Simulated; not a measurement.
## Two states of CuRuO2

```
Cu Ru O
1.0
     0.64892   -2.81118    0.02524
     5.37990    2.90159    0.15960
    -0.59535    1.31107    2.40496
Cu Ru O
1 1 2
Direct
  0.97842 0.98297 0.00741
  0.01336 0.49683 0.45726
  0.23184 0.31969 0.14500
  0.67958 0.66788 0.87695
```

Single point with r2SCAN. Cutoff 500 eV, PAW datasets, 7×3×7 Γ-centred k mesh, tetrahedron filling.

State A: no moments (no spin polarisation). State B: Ru2 down (collinear spin).

**Question.** Which state is lower, and how do they differ?

**Answer.** State B is lower by 14.5 meV an atom at zero smearing.

| state | free energy (meV/atom) | largest moment in a small sphere (μB) | net moment (μB/cell) | gap on mesh (eV) | pressure (GPa) | largest force (eV/Å) |
| --- | --- | --- | --- | --- | --- | --- |
| A | 14.5 | 0.00 | 0.00 | metal | 46.6 | 8.43 |
| B | 0.0 | 0.48 | 1.00 | metal | 48.3 | 8.24 |

Origin: a cell with some sites substituted, so it need not be a known compound. Caveats: empty levels are not fully converged; the k mesh is coarse if the cell is a metal; atoms or cell far from equilibrium; forces and stress under tetrahedra may miss the slope of the energy; odd electron count without spin polarisation, so a magnetic state may lie lower; correlation that this level lacks may open a gap in such a compound.

Of two timed runs behind this (inputs of 4 atoms), the shorter took 74 s of wall time and the longer 1.9 min, on one thread (processor not recorded). The program was a development build.
